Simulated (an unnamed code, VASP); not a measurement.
## Bi in VASP and in the unnamed code

INCAR

```
SYSTEM = Bi
ALGO = Normal ; EDIFF = 1E-6
ENCUT = 520 ; GGA = PS
ISIF = 2 ; ISMEAR = -1
LASPH = .TRUE. ; LCHARG = .TRUE.
LELF = .TRUE. ; LREAL = .FALSE.
LVHAR = .TRUE. ; LWAVE = .FALSE.
NBANDS = 22 ; NELM = 100
PREC = Accurate ; SIGMA = 0.1
```

File KPOINTS:

```
k-points
0
G
  12 12 7
  0 0 0
```

The input POSCAR:

```
Bi
1.0
    2.6613062689      0.0000000000      0.0000000000
   -1.3306531344      2.3047588361      0.0000000000
    0.0000000000      0.0000000000      4.2276548307
Bi
2
Direct
    0.3333333333      0.6666666667      0.2500000000
    0.6666666667      0.3333333333      0.7500000000
```

Input for the unnamed code:

```yaml
crystal:
  lattice:
    - [2.6613062689, 0.0, 0.0]
    - [-1.3306531344, 2.3047588361, 0.0]
    - [0.0, 0.0, 4.2276548307]
  atoms:
    - { symbol: Bi, position: [0.3333333333, 0.6666666667, 0.25] }
    - { symbol: Bi, position: [0.6666666667, 0.3333333333, 0.75] }
kpoints:
  mp_grid: { grid: [12, 12, 7] }
  band_path:
    path:
      - [0.0, 0.0, 0.0]
      - [0.5, 0.0, 0.0]
      - [0.3333333333, 0.3333333333, 0.0]
      - [0.0, 0.0, 0.0]
      - [0.0, 0.0, 0.5]
      - [0.5, 0.0, 0.5]
      - [0.3333333333, 0.3333333333, 0.5]
      - [0.0, 0.0, 0.5]
      - [0.5, 0.0, 0.5]
    npoints: 8
scf:
  occupations: { method: fermi_dirac, width: 0.1 }
hamiltonian:
  xc: pbesol
  pseudopotentials: { kind: all_electron, lapw: { basis_error: 0.001 } }
output:
  forces: true
  stress: true
  eigenvalues: true
  populations: true
  dos: { projected: true, de: 0.2, e_range: [-14, 8] }
```

Change from the starting cell: volume scaled by 0.43, LAPW.

Alike in both runs: task single point; functional PBEsol; k mesh 12 × 12 × 7; occupations fermi-dirac, width 0.1 eV; no spin polarisation.

|  | VASP | unnamed code |
| --- | --- | --- |
| version | VASP 6.6.1 | unnamed code |
| potentials or method | VASP PAW PBE potentials, release 64 (Bi_d) | all-electron LAPW, scalar-relativistic |
| plane-wave cutoff (eV) | 520 | see its input |

|  | VASP | unnamed code | unnamed code less VASP |
| --- | --- | --- | --- |
| pressure (GPa) | 364.9 | 364.3 | -0.62 |
| largest component of the traceless stress (GPa) | 0.43 | 0.28 | -0.149 |

The unnamed code ran all-electron here, so the differences hold the error of VASP's frozen core and of both bases.

Caveats: the cell as given lies far from equilibrium; so large a pressure means that the cell lies far from this level's equilibrium, or that cutoff or potentials fall short (VASP); the potentials were made for another functional, which shifts forces and pressure (VASP); spin-orbit coupling is left out, which moves the levels of the heavy elements.

Cost of the runs:

- unnamed code: 66 s of wall time on 1 thread of an Arm Neoverse V1, started by `dft run input.yaml --threads 1 --pin off --max-ram 2048MiB --backend cpu --events-out ev --progress --plain --runs-dir out`.

Each time is that of a single run on a host shared with other jobs, which can slow it. A run may also have computed things that aren't shown. The unnamed code was a development build.
